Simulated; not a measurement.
All numbers below come from DFT PBE, scalar-relativistic, plane waves, PAW. Each cell gets a short relaxation within its symmetry: 420 eV, a coarse mesh through Γ, smearing of 0.2 eV, at most 16 steps to 0.08 eV/Å and 0.8 GPa. No spin polarisation. Energies are free energies per atom, good to about 0.1 eV/atom between metallic cells, end volumes are rough, and groups of ends are read at 0.1 Å.

These relaxed cells of TaGe3Pt2 both derive from the bcc lattice, more or less distorted, and differ in how Ta, Ge and Pt are arranged on its sites.

Cell 1.

```
CELL_PARAMETERS angstrom
4.59421 0.00000 0.00000
-2.29711 3.97871 0.00000
0.00000 0.00000 5.40910
ATOMIC_POSITIONS crystal
Ta 0.00000 0.00000 0.50000
Ge 0.66667 0.33333 0.26202
Ge 0.33333 0.66667 0.73798
Ge 0.00000 0.00000 0.00000
Pt 0.33333 0.66667 0.25640
Pt 0.66667 0.33333 0.74360
```

Cell 2.

```
CELL_PARAMETERS angstrom
4.61875 0.00000 0.00000
-2.30937 3.99995 0.00000
0.00000 0.00000 5.46872
ATOMIC_POSITIONS crystal
Ta 0.00000 0.00000 0.00000
Ge 0.00000 0.00000 0.50000
Ge 0.33333 0.66667 0.00000
Ge 0.33333 0.66667 0.50000
Pt 0.66667 0.33333 0.24369
Pt 0.66667 0.33333 0.75631
```

Problem. Which ordering is lower in energy, and by how much?

Solution. Cell 1 (P-3m1) is lower; cell 2 (P-6m2) lies about 0.30 eV/atom higher. Cell 1, 16.5 Å³/atom: around Ta lie 2 Ge at 2.70 Å, 6 Ge at 2.95 Å and 6 Pt at 2.96 Å; Ge on a site of symmetry 3m has 5 Pt at 2.60–2.80 Å, 3 Ta at 2.95 Å and 3 Ge at 3.01 Å; Ge on a site of symmetry -3m is surrounded by 2 Ta at 2.70 Å, 6 Pt at 2.99 Å and 6 Ge at 3.01 Å; Pt has 5 Ge at 2.60–2.80 Å, 3 Ta at 2.96 Å and 3 Ge at 2.99 Å. Cell 2, 16.8 Å³/atom: around Ta lie 5 Ge at 2.67–2.73 Å and 6 Pt at 2.98 Å; Ge on its first site has 3 Ge at 2.67 Å, 2 Ta at 2.73 Å and 6 Pt at 3.01 Å; around Ge on its second site lie 3 Ta at 2.67 Å, 2 Ge at 2.73 Å and 6 Pt at 2.98 Å; Pt has 2 Pt at 2.67–2.80 Å, 3 Ta at 2.98 Å and 9 Ge at 2.98–3.01 Å; 1 more site not described. Another cell of the search lies lower still, by about 0.15 eV/atom.

Spin–orbit coupling, which can matter for Pt and Ta, is left out. Cells relaxed within their symmetry can be saddle points. Other orderings may lie lower.

Run times: of two of the runs behind this (PBE cell relaxation; inputs of 6 atoms), the shorter took 26 s of wall time and the longer 81 s, on one thread of Intel Xeon Platinum 8375C (Ice Lake). Launch command: `dft run input.yaml --threads 1 --pin off --max-ram 2560MiB --backend cpu --events-out ev --progress --plain --runs-dir out`. The hosts were shared, so the times are rough. The program was a development build.
